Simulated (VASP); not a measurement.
System: Fe₃C, a cell derived from the structure in space group 62 by a strain and random displacements, 16 atoms in the cell.

Level of theory: VASP, PBE, plane waves, standard recommended PAW potentials.

Cutoff 420 eV; orbitals from an earlier step on the same cell; potentials Fe_pv C; PREC = Accurate; k-mesh 3×2×2 Γ-centred; Fermi–Dirac smearing of 0.15 eV; starting moments Fe1 4, Fe2 4, Fe3 4, Fe4 4, Fe5 4, Fe6 4, Fe7 4, Fe8 4, Fe9 4, Fe10 4, Fe11 4, Fe12 4 μB.

```xyz
16
Lattice="0.0047 -0.0158 4.5234 5.0877 -0.0700 0.0053 -0.0938 6.7844 -0.0237" Properties=species:S:1:pos:R:3 pbc="T T T"
Fe    1.9333    1.1010    3.3419
Fe    4.0358    4.5414    0.9935
Fe    4.5015    1.1314    2.4765
Fe    1.4513    4.5822    0.2433
Fe    2.5455    6.7332    0.9446
Fe    3.3110    5.7332    3.2856
Fe    0.0894    2.3961    0.3046
Fe    0.8627    3.3088    2.5639
Fe    0.7544    5.8292    2.4649
Fe    0.0336    6.7221    0.1855
Fe    3.3619    3.2867    3.4267
Fe    2.6010    2.3502    1.0277
C     1.0799    1.2254    1.4596
C     4.8004    4.4571    3.7923
C     3.7181    1.0799    4.3491
C     2.3245    4.5310    2.0363
```

(1) Would the cell expand or shrink if it were free to relax?

(2) Which atom feels the largest force? Give all forces.

(3) What net moment does the cell keep?

Results:

(1) The pressure is -7.66 GPa as printed; at this cutoff it doesn't settle whether the cell would expand or shrink.

(2) Fe11, 1.586 eV/Å.

| atom | Fx (eV/Å) | Fy (eV/Å) | Fz (eV/Å) | moment (μB) |
| --- | --- | --- | --- | --- |
| Fe1 | 0.245 | 0.317 | -0.646 | 2.15 |
| Fe2 | -0.443 | -0.038 | 1.293 | 1.90 |
| Fe3 | -0.588 | -0.072 | 0.670 | 2.03 |
| Fe4 | 0.297 | -0.231 | 0.144 | 2.00 |
| Fe5 | -0.087 | -0.422 | 0.635 | 1.82 |
| Fe6 | -0.165 | 0.087 | -0.612 | 1.80 |
| Fe7 | -0.163 | 0.319 | -0.439 | 1.68 |
| Fe8 | -0.340 | 0.361 | 0.029 | 1.92 |
| Fe9 | 0.072 | -0.634 | 0.259 | 2.09 |
| Fe10 | -0.044 | -0.006 | 0.236 | 1.81 |
| Fe11 | -0.589 | -0.436 | -1.406 | 1.82 |
| Fe12 | 0.420 | 0.626 | 0.357 | 1.83 |
| C13 | 0.552 | -0.603 | 0.569 | -0.11 |
| C14 | 1.108 | 0.476 | -0.703 | -0.11 |
| C15 | -0.392 | 0.280 | -0.482 | -0.11 |
| C16 | 0.117 | -0.024 | 0.097 | -0.11 |
Site moments are counted near each atom and needn't add up to the net moment.

(3) 21.98 μB per cell.

VASP prints the stress at a fixed plane-wave basis, so it holds the Pulay stress of this cutoff.

The k-mesh is coarse, so these values belong to this mesh and can lie far from the converged ones. One magnetic order was tried; another may lie lower. At or near VASP's default cutoff a basis error can pull the printed pressure down, by about 1 GPa or less for soft potentials and by 10 GPa or more for hard ones such as O, N and F, so even its sign can be wrong.
